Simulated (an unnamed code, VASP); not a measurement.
## One calculation of CuO, two programs

```
CELL_PARAMETERS angstrom
3.14794 0.00000 0.00000
-1.57397 2.72620 0.00000
0.00000 0.00000 5.38604
ATOMIC_POSITIONS crystal
Cu 0.33333 0.66667 0.00882
Cu 0.66667 0.33333 0.50882
O 0.33333 0.66667 0.36718
O 0.66667 0.33333 0.86718
```

Alike in both runs: functional PBE; k mesh 13 × 13 × 7; occupations fermi-dirac, width 0.05 eV; no spin polarisation.

The unnamed code relaxed the structure, and its values are those at the end. VASP's run is a single point on that final structure, the one shown.

|  | VASP | unnamed code |
| --- | --- | --- |
| version | VASP 6.6.1 | unnamed code |
| potentials or method | VASP PAW PBE potentials, release 64 (Cu, O) | PAW with the unnamed code's default frozen-core files, scalar-relativistic |
| plane-wave cutoff (eV) | 520 | 420 |
| valence electrons in the cell | 34 | 50 |

The unnamed code gave:

```
pressure (GPa)                     : 0.0
rms of the force components (eV/Å) : 0.000
```

Estimate VASP's values.

pressure (GPa): 0.6; rms of the force components (eV/Å): 0.005.

With one functional, cell and mesh, what is left measures potentials, basis and numerics. The two sets of potentials don't hold the same shells in valence.

Caveats: the run has no spin polarisation.

Run times:

|  | unnamed code | VASP |
| --- | --- | --- |
| wall time | 75 s | not given |
| run on | 1 thread | 1 core |
| processor | AMD EPYC 7R43 (Zen 3) | Intel Xeon Platinum 8259CL (Skylake/Cascade Lake) |
| launch command | `dft run input.yaml --threads 1 --pin off --max-ram 4096MiB --backend cpu --events-out ev --progress --plain --runs-dir out` | `mpirun -np 1 vasp_std > vasp.out` |

Each run was timed once on a shared host, so it is rough. The unnamed code's time covers its whole relaxation, of 9 steps. The unnamed code was a development build.
